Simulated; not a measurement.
# What a trial cell of CaRhO3 relaxes into

All numbers below come from an electronic-structure code, DFT PBE, scalar-relativistic, plane waves, PAW. Cutoff 420 eV, Γ-centred k mesh, Gaussian smearing, collinear spin, first started from parallel moments.

The start puts CaRhO3 on the cubic perovskite structure type (Pm-3m, No. 221), with Rh in place of Sr, Ca in place of Ti, at a guessed volume.

```
CELL_PARAMETERS angstrom
3.78574 0.00000 0.00000
0.00000 3.78574 0.00000
0.00000 0.00000 3.78574
ATOMIC_POSITIONS crystal
Ca 0.50000 0.50000 0.50000
Rh 0.00000 0.00000 0.00000
O 0.00000 0.50000 0.50000
O 0.50000 0.00000 0.50000
O 0.50000 0.50000 0.00000
```

Cell and atoms relax at zero pressure; the relaxation can't lower the symmetry of the start. After a coarse first stage the cell is made exact in the group found at 0.06 Å.

The zero of energy is the elements' standard structures at the same level (O₂ as a molecule); no fitted shifts are applied.

(1) What does it relax into?

(2) What are its volume, energy, gap and moment?

## Answers

(1) It keeps Pm-3m (No. 221). The result still has the cubic perovskite structure. Conventional cell: a = 4.286 Å. Ca has 6 O at 2.14 Å; Rh is coordinated by 12 O at 3.03 Å; O is coordinated by 2 Ca at 2.14 Å.

```xyz
5
Lattice="4.2864 0.0000 0.0000 0.0000 4.2864 0.0000 0.0000 0.0000 4.2864" Properties=species:S:1:pos:R:3 pbc="T T T"
Ca    2.1432    2.1432    2.1432
Rh    0.0000    0.0000    0.0000
O     0.0000    2.1432    2.1432
O     2.1432    0.0000    2.1432
O     2.1432    2.1432    0.0000
```

(2) The volume per atom is 15.75 Å³, the density is 4.03 g/cm³ and the energy over the elements is 0.10 eV/atom. The gap on the 10×10×10 mesh is 0 eV (a metal), the net moment per atom is 1.00 μB and the largest site moment is 2.21 μB.

The final run used a 10×10×10 mesh on its 5-atom cell and 0.10 eV smearing. The k mesh leaves about 4 meV/atom of noise in metals. A structure relaxed within its symmetry needn't be a true minimum.

Symmetry holds off the tilts and polar distortions that many cubic perovskites undergo.

Cost: 3 runs of about 1.4 core-minutes in all, on Arm Neoverse V2 (shared hosts).